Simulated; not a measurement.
MgMg2Sb2 in the CaAl2Si2 structure, relaxed with r2SCAN, was run under altered settings. All numbers are computed, without spin polarisation but where a row says otherwise.

```
Mg Sb
1.0
     4.56966    0.00000    0.00000
    -2.28483    3.95744    0.00000
     0.00000    0.00000    7.23992
Mg Sb
3 2
Direct
  0.00000 0.00000 0.00000
  0.33333 0.66667 0.63366
  0.66667 0.33333 0.36634
  0.33333 0.66667 0.22875
  0.66667 0.33333 0.77125
```

The base run's other keys:
```yaml
kpoints:
  mp_grid: { grid: [6, 6, 2] }
hamiltonian:
  xc: hse06
scf:
  occupations: { method: fixed }
  n_extra_bands: 5
```

It takes 16 iterations with 2575 plane waves at 420 eV and 14 k points, and leaves a mean stress of -0.14 GPa. The gap over this mesh is 0.681 eV. It ran on 4 threads of Arm Neoverse N1, on a shared host.

Outcomes, with energy and stress as changes against the base:
```tsv
setting	outcome	ΔF (meV/atom)	Δ mean stress (GPa)	gap on the mesh (eV)	iterations	wall time
PBE hybrid, exx coeff 0.1, omega 0.1 1/Å	converged	–	+0.5	0.521	16	53 s
PBE hybrid, exx coeff 0.75, unscreened	converged	–	-1.7	3.593	23	75 s
basis.ecutwfc: 300	converged, warned	+47	0.0	0.678	17	32 s
```
A dash marks a value that wasn't obtained or can't be compared. Stress is positive in compression. The base took 54 s. The base's mesh is coarse for a hybrid, so its own values aren't converged.

- PBE hybrid, exx coeff 0.1, omega 0.1 1/Å. That is 10 % exact exchange, screened with ω = 0.1 1/Å, against HSE06's 25 % screened at 0.208 1/Å. The mean stress moves by +0.5 GPa and the gap on the mesh by -0.160 eV (to 0.521). Totals of different functionals aren't comparable. The program warns that on this mesh the truncation of the exchange isn't bounded, so part of the change can be an error of the mesh.
- PBE hybrid, exx coeff 0.75, unscreened. That is 75 % exact exchange, at all ranges, against HSE06's 25 % screened at 0.208 1/Å. The mean stress moves by -1.7 GPa and the gap on the mesh by +2.912 eV (to 3.593). Totals of different functionals aren't comparable.
- basis.ecutwfc: 300. 1557 plane waves in place of 2575. The free energy moves by +47 meV an atom, the mean stress by 0.0 GPa and the gap on the mesh by -0.003 eV (to 0.678). The basis is too small: these are errors of the cutoff. Warned: cutoff below recommended.

Spin-orbit coupling is left out, which matters wherever the heavy atoms make up the band edges.

The program warns that its thresholds are loose for a hybrid's stress.

The meshes of the hybrids are coarse, so their gaps aren't converged to the digits shown.
